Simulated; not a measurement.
A set of 12 reactions (ligand exchange), with CCSD(T)/CBS values in kJ/mol:

| reaction | ΔE |
| --- | --- |
| `[SiH3][O][In]([Cl])[O][SiH3]` + `BC[SiH2]S` → `BC[SiH2]S[SiH3]` + `[OH][In]([Cl])[O][SiH3]` | 37.5 |
| `[SiH3][SnH2][SiH3]` + `BN[SiH3]` → `BN([SiH3])[SiH3]` + `[SiH3][SnH3]` | -5.9 |
| `[F][SnH2][C](F)(F)F` + NH₃ → `[NH2][SnH2][F]` + `FC(F)F` | -61.4 |
| `[SiH3]S[SiH2]S[SiH3]` + `[OH][Sc]([OH])[OH]` → `[OH][Sc]([OH])[O][SiH3]` + `[SiH3]S[SiH2]S` | -45.6 |
| `O[SiH2][SiH2][GeH3]` + `O[SiH2]S` → `O[SiH2]O[SiH2]S` + `[SiH3][GeH3]` | -132.2 |
| `C=C([SiH3])[SiH2][SiH3]` + HI → `[SiH3][SiH2]I` + `C=C[SiH3]` | -85.0 |
| `N[BH][SnH3]` + H₂S → `[SH][SnH3]` + `BN` | -62.3 |
| `O[SiH2]B(F)Br` + CH₃OH → `COB(F)Br` + `O[SiH3]` | -158.2 |
| `BC1C=N1` + `F[SiH2]N[SiH3]` → `BN([SiH3])[SiH2]F` + `C1=NC1` | -95.5 |
| `[OH][GeH2][SiH](O)F` + CH₃OH → `CO[SiH](O)F` + `[OH][GeH3]` | -123.5 |
| `F[Si](F)(Cl)N[SiH2]Cl` + PH₃ → `P[SiH2]Cl` + `N[Si](F)(F)Cl` | 46.5 |
| `CC[SiH2][SbH2]` + `CNC` → `C[N](C)[SbH2]` + `CC[SiH3]` | 66.0 |

Isolated molecules relaxed with PBE0-D4/def2-TZVP; ΔE leaves out vibrations. CCSD(T)/CBS adds triple-zeta CCSD(T) − MP2 to the extrapolated MP2 energy (def2 sets, frozen cores). This one scheme is used for every species. DFT in def2-TZVPP. B3LYP here is the variant with VWN-RPA as its local correlation; programs differ in this. def2 core potentials past Kr. For Br, Ge, I, In, Sb, Sc, Sn outer-core shells are correlated without core-valence functions, which leaves a few kJ/mol of doubt a bond. Scalar relativity is left out up to krypton. One conformer a species, not always the lowest.

Give the mean, mean absolute and largest difference (level minus CCSD(T)/CBS, kJ/mol) for: PBE0-D4, B3LYP-D4, ωB97M-V, B2PLYP, PBE, r2SCAN, HF/def2-TZVPP, MP2/def2-TZVPP, SCS-MP2/def2-TZVPP, CCSD(T)/def2-TZVPP, MP2/def2-QZVPP, SCS-MP2/def2-QZVPP, MP2/CBS(def2), CCSD/CBS(def2). (Estimate.)

Computed: 
```
             level  mean  mean absolute  largest
           PBE0-D4   5.0            9.0     16.5
          B3LYP-D4   1.6            2.6      7.6
           ωB97M-V   0.0            3.2      6.2
            B2PLYP  -1.1            3.5     10.1
               PBE   7.5           12.7     26.4
            r2SCAN   1.3            3.8      7.3
     HF/def2-TZVPP  -8.2           17.7     40.9
    MP2/def2-TZVPP  -2.7            4.3     -9.8
SCS-MP2/def2-TZVPP  -3.7            7.0    -10.3
CCSD(T)/def2-TZVPP  -0.1            3.6      8.7
    MP2/def2-QZVPP  -2.9            3.9     -8.0
SCS-MP2/def2-QZVPP  -3.9            6.1     -9.5
     MP2/CBS(def2)  -2.6            3.8     -6.2
    CCSD/CBS(def2)  -0.8            2.4      6.6
```

The largest T1 diagnostic in the set is 0.016, for `[OH][Sc]([OH])[OH]` (customary mark 0.02).

CCSD(T)/CBS is a level of theory with its own doubt, and the functionals carry their triple-zeta basis error, so these figures describe this set and don't rank the functionals.

Wall-clock times of runs on species here (2 to 15 atoms): PBE0-D4/def2-TZVPP single point (47 runs), 0.25 to 18 s each on 2 to 4 threads, plus one NVIDIA H100 GPU for 3 of the runs; B97M-V/def2-TZVPP single point (39 runs), 0.55 to 31 s each on 2 to 4 threads, plus one NVIDIA H100 GPU for one of the runs; wB97M-V/def2-TZVPP single point (47 runs), 0.7 to 74 s each on 2 to 4 threads, plus one NVIDIA H100 GPU for 3 of the runs; MP2/def2-QZVPP single point (35 runs), 4.3 to 49 s each on 2 to 4 threads, plus one NVIDIA H100 GPU for 4 of the runs; PBE0-D4/def2-TZVP relaxation (47 runs), 0.6 s to 3.7 min each on 2 to 4 threads, plus one NVIDIA H100 GPU for 6 of the runs; PBE0-D4/def2-TZVP vibrational analysis (37 runs), 2.9 s to 5.7 min each on 2 to 4 threads, plus one NVIDIA H100 GPU for 3 of the runs. They ran on various AMD EPYC, Arm Neoverse and Intel Xeon processors (where recorded). Some hosts and some GPUs were shared with other jobs. The program was a development build.
